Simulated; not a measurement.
Structure: NaCl, NiAs type, at its r2SCAN minimum. It is hexagonal, P6_3/mmc (No. 194); a = 3.892 Å, c = 6.737 Å in the conventional setting, 22.10 Å³ an atom. Na is surrounded by 6 Cl at 2.81 Å; Cl is surrounded by 6 Na at 2.81 Å.

```xyz
4
Lattice="3.8923 0.0000 0.0000 -1.9461 3.3708 0.0000 0.0000 0.0000 6.7368" Properties=species:S:1:pos:R:3 pbc="T T T"
Na    0.0000    0.0000    0.0000
Na    0.0000    0.0000    3.3684
Cl    0.0000    2.2472    1.6842
Cl    1.9461    1.1236    5.0526
```

4 runs of a plane-wave code on this cell differ in the functional (and in the settings that go with it). Levels are in eV from each run's valence top; v1 is the last filled band, c1 the first empty one.

Run A, mean stress 0.0 GPa (compression positive):
```
point     v5     v3     v1    c1    c2     c3
    Γ  -0.24  -0.22   0.00  5.86  8.05  10.83
    M  -1.55  -0.66  -0.33  8.37  8.63   8.99
    K  -1.26  -1.00  -0.86  9.28  9.79   9.79
    A  -1.28  -0.11  -0.11  7.33  7.33  10.43
    L  -1.91  -0.68  -0.46  8.23  8.23   9.55
    H  -1.52  -1.31  -0.53  9.04  9.04  10.24
```

Run B, mean stress -0.2 GPa (compression positive):
```
point     v5     v3     v1     c1     c2     c3
    Γ  -0.24  -0.24   0.00   7.62   9.85  12.78
    M  -1.69  -0.71  -0.36  10.19  10.48  10.89
    K  -1.36  -1.09  -0.92  11.21  11.67  11.67
    A  -1.37  -0.12  -0.12   9.14   9.14  12.36
    L  -2.07  -0.73  -0.51  10.08  10.08  11.43
    H  -1.65  -1.42  -0.56  10.90  10.90  12.23
```

Run C, mean stress +0.6 GPa (compression positive):
```
point     v5     v3     v1     c1     c2     c3
    Γ  -0.24  -0.24   0.00   7.17   9.46  12.39
    M  -1.66  -0.70  -0.35   9.80  10.09  10.43
    K  -1.34  -1.08  -0.90  10.71  11.28  11.28
    A  -1.36  -0.12  -0.12   8.69   8.69  11.95
    L  -2.05  -0.71  -0.50   9.65   9.65  11.06
    H  -1.62  -1.41  -0.55  10.52  10.52  11.67
```

Run D, mean stress +0.2 GPa (compression positive):
```
point     v5     v3     v1     c1     c2     c3
    Γ  -0.25  -0.24   0.00   8.43  10.72  13.71
    M  -1.73  -0.72  -0.37  11.07  11.36  11.75
    K  -1.39  -1.13  -0.94  12.05  12.57  12.57
    A  -1.40  -0.13  -0.13   9.97   9.97  13.27
    L  -2.13  -0.74  -0.52  10.94  10.94  12.34
    H  -1.69  -1.47  -0.57  11.79  11.79  13.06
```

Question: Match the runs to r2SCAN, DDH-PBE0, PBE0, r2SCAN0.

Answer: A is r2SCAN, B is r2SCAN0, C is PBE0, D is DDH-PBE0. In order of the gap: r2SCAN 5.86, PBE0 7.17, r2SCAN0 7.62, DDH-PBE0 8.43 eV.

The calculation is spin-unpolarised, and the structure need not be a phase that has been made.

The stress of a hybrid is loosely converged in these runs.

The meshes of the hybrids are coarse, so their gaps aren't converged to the digits shown.

Timing: 8 timed runs behind this (inputs of 4 atoms) took 4.5 s to 1.7 min of wall time each (median 23 s), on 2 threads of Arm Neoverse V1. Among them: PBE band structure, 4.5 s; r2SCAN single point, 7.9 s; r2SCAN relaxation, 9.9 s; PBE relaxation, 16 s; PBE0 single point, 73 s; r2SCAN0 single point, 97 s. Launch command: `dft run input.yaml --threads 2 --pin off --max-ram 2211MiB --backend cpu --events-out ev --progress --plain --runs-dir out`. The times give a sense of scale, and aren't a controlled comparison. The hosts were shared with other jobs. The program was a development build.
